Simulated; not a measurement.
# Structure optimisation: tantalum, diamond

The calculation used DFT, RPBE, plane waves (420 eV) with PAW, scalar-relativistic. (PAW data from PBE, frozen cores regenerated.)

k-point mesh 9×9×9, Fermi-Dirac smearing 0.1 eV, no spin polarisation. Cell and atoms relax.

Starting structure:

```
CELL_PARAMETERS angstrom
0.00000 2.89987 2.89987
2.89987 0.00000 2.89987
2.89987 2.89987 0.00000
ATOMIC_POSITIONS crystal
Ta 0.12500 0.12500 0.12500
Ta 0.87500 0.87500 0.87500
```

Task: What cell does the relaxation end in?

Result: Fd-3m with a = 6.162 Å; 29.25 Å³ per atom against 24.39 at the start (19.9 %).

Task: How much energy does the relaxation gain?

Result: 213.5 meV per atom.

The RPBE relaxation behind this (2 atoms in its input) took 4.7 s of wall time on 2 threads of Arm Neoverse V2. The host was shared, so the time is rough. The program was a development build.
